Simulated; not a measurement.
Energy ranking of Tm2GeF2 structures

The calculation used an electronic-structure code, DFT PBE, scalar-relativistic, plane waves, PAW, and for the lanthanide a 4f-in-core norm-conserving potential. Settings: cutoff 690 eV, Γ-centred meshes spaced at most about 0.3 Å⁻¹, and about 0.25 Å⁻¹ or finer for metals (2π included), Gaussian smearing. No spin polarisation.

The zero of energy is the elements' standard structures at the same level (F₂ as a molecule); no fitted shifts are applied.

Temperature and zero-point effects are left out. Only the structures computed here compete, so a lower one can exist. For metals, differences of a few meV/atom aren't resolved. Kohn–Sham gaps at this level usually fall short of measured ones.

Invented guesses were relaxed alike, and ends that match in structure were merged. ΔE counts from the first row. Coordination counts F atoms around Ge and Tm (those within 1.25 times the shortest such distance or 1.15 times the sum of covalent radii, 1.27 where that leaves under three; a plus sign parts nearer from farther groups; the shortest distance is added where it exceeds 1.18 times the sum of covalent radii; a slash parts the counts of unlike sites). The ends were matched against large subsets of the Crystallography Open Database and the Materials Project, so a missing match doesn't prove that a structure is unreported.

```
#                                        reached from  type and space group  atoms  Å³/atom              coordination  ΔE (meV/atom)  gap on mesh (eV)  in databases
1                                MgAl2C2 type (P-3m1)       P-3m1 (No. 164)      5     18.5   Tm 1+3, Ge 6 from 3.5 Å              0              0.42      no match
2  a relaxed cell, shaken at random and relaxed again         Immm (No. 71)      5     16.6     Tm 4, Ge 8 from 3.6 Å              5              0.00      no match
3                                         random cell       I-4m2 (No. 119)      5     19.6  Tm 2/4, Ge 10 from 3.5 Å              8              0.00      no match
4                               Sm2TeO2 type (I4/mmm)      I4/mmm (No. 139)      5     16.6     Tm 4, Ge 8 from 3.6 Å              9              0.00      no match
```

The first two are tied within the noise. The first: Space group P-3m1 (No. 164), trigonal, a = 4.083 Å, c = 6.391 Å. Tm is surrounded by 1 F at 2.24 Å, 3 F at 2.57 Å and 3 Ge at 2.82 Å; Ge is surrounded by 6 Tm at 2.82 Å; F has 1 Tm at 2.24 Å, 3 Tm at 2.57 Å and 3 F at 2.65 Å. Its energy over the elements is −2.442 eV/atom. A negative formation energy is needed for stability but isn't enough: competing phases decide. An observed structure of this formula, if there is one, may be missing.

Space group P-3m1 (No. 164). a = 4.083 Å, b = 4.083 Å, c = 6.391 Å, α = 90.00°, β = 90.00°, γ = 120.00°
```
atom  site  symmetry       x       y       z
  Tm    2d       3m.  0.6667  0.3333  0.2435
  Ge    1a      -3m.  0.0000  0.0000  0.0000
   F    2d       3m.  0.3333  0.6667  0.4055
```

The second: Space group Immm (No. 71), orthorhombic, a = 3.555 Å, b = 3.721 Å, c = 12.547 Å. Tm is surrounded by 4 F at 2.34–2.40 Å and 4 Ge at 3.04 Å; Ge is surrounded by 8 Tm at 3.04 Å; F is surrounded by 4 Tm at 2.34–2.40 Å and 4 F at 2.57 Å. The shortest distance is 2.24 Å (Tm–F) in the first and 2.34 Å (Tm–F) in the second. Cells relaxed within their symmetry can be saddle points. Some structure types and database cells were kept out of the candidates from the start, so a known form may be missing.

The lanthanide is trivalent by construction, without f bands, f moments or other valences. The reference runs of the other elements, and any phases without the lanthanide, used 420 eV, which shifts energies against them by under 10 meV/atom. The lanthanide's reference is the lowest of its hcp, dhcp and fcc cells.
